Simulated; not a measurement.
The calculation used DFT PBE, scalar-relativistic, plane waves, PAW. All cells share a 420 eV cutoff and Γ-centred k meshes spaced about 0.3 Å⁻¹ or finer (0.25 for metals, 2π included). No spin polarisation.

Temperature and zero-point effects are left out.

Compare these two cells of Zr₇Ge, each relaxed at this level.

A.

Space group P-6m2 (No. 187). a = 3.223 Å, b = 3.223 Å, c = 20.061 Å, α = 90.00°, β = 90.00°, γ = 120.00°
| atom | site | symmetry | x | y | z |
| --- | --- | --- | --- | --- | --- |
| Zr | 2h | 3m. | 0.3333 | 0.6667 | 0.6292 |
| Zr | 1b | -6m2 | 0.0000 | 0.0000 | 0.5000 |
| Zr | 2h | 3m. | 0.3333 | 0.6667 | 0.8879 |
| Zr | 2g | 3m. | 0.0000 | 0.0000 | 0.7593 |
| Ge | 1a | -6m2 | 0.0000 | 0.0000 | 0.0000 |

B.

Space group Im-3m (No. 229). a = 7.041 Å, b = 7.041 Å, c = 7.041 Å, α = 90.00°, β = 90.00°, γ = 90.00°
```json
{"atom": "Zr", "site": "6b", "symmetry": "4/mm.m", "x": "0.5000", "y": "0.0000", "z": "0.0000"}
{"atom": "Zr", "site": "8c", "symmetry": ".-3m", "x": "0.2500", "y": "0.2500", "z": "0.7500"}
{"atom": "Ge", "site": "2a", "symmetry": "m-3m", "x": "0.0000", "y": "0.0000", "z": "0.0000"}
```

Question: Which is lower in energy, and by how much?

Answer: A is lower, by 39 meV/atom. A has Zr and Ge ordered on hcp sites, space group P-6m2 (No. 187), 22.6 Å³/atom and no gap on its mesh; B has Zr and Ge ordered on bcc sites, space group Im-3m (No. 229), 21.8 Å³/atom and no gap. Counting Zr atoms around Ge (those within 1.25 times the shortest such distance or 1.15 times the sum of covalent radii, 1.27 where that leaves under three; a plus sign parts nearer from farther groups), A has Ge 6 and B has Ge 8+6. The lower one is the more open, so pressure narrows the difference. In A, Zr on a site of symmetry 3m is surrounded by 12 Zr at 3.19–3.22 Å; Zr on a site of symmetry -6m2 has 12 Zr at 3.19–3.22 Å; Ge is surrounded by 6 Zr at 2.92 Å and 6 Ge at 3.22 Å; 2 more sites not described. In B, Zr on a site of symmetry 4/mmm has 8 Zr at 3.05 Å, 2 Ge at 3.52 Å and 4 Zr at 3.52 Å; Zr on a site of symmetry -3m is surrounded by 2 Ge at 3.05 Å, 6 Zr at 3.05 Å and 6 Zr at 3.52 Å; Ge is surrounded by 8 Zr at 3.05 Å and 6 Zr at 3.52 Å. Both come from trial cells of a structure search, whose lowest cell (P2/m, 22.0 Å³/atom) lies 61 meV/atom below the lower of the two.

A magnetic state wasn't ruled out in cells without spin, among them Im-3m. Trial moments fell under 0.15 μB along the way in P-6m2 and Im-3m; another start might hold them. Cells relaxed within their symmetry can be saddle points. Some types were kept out of the candidates beforehand, so the set may lack a known form.

Wall time of the runs, where recorded: PBE single point (2 runs, 8 atoms), 29 to 32 s each on one thread; PBE cell relaxation (3 runs, 8 to 16 atoms), 45 s to 3.5 min each on 1 to 4 threads. They ran on Arm Neoverse V1. Launch command of the longest: `dft run input.yaml --threads 4 --pin off --max-ram 10240MiB --backend cpu --events-out ev --progress --plain --runs-dir out`. This isn't a like-for-like benchmark. The hosts were shared with other jobs. The program was a development build.
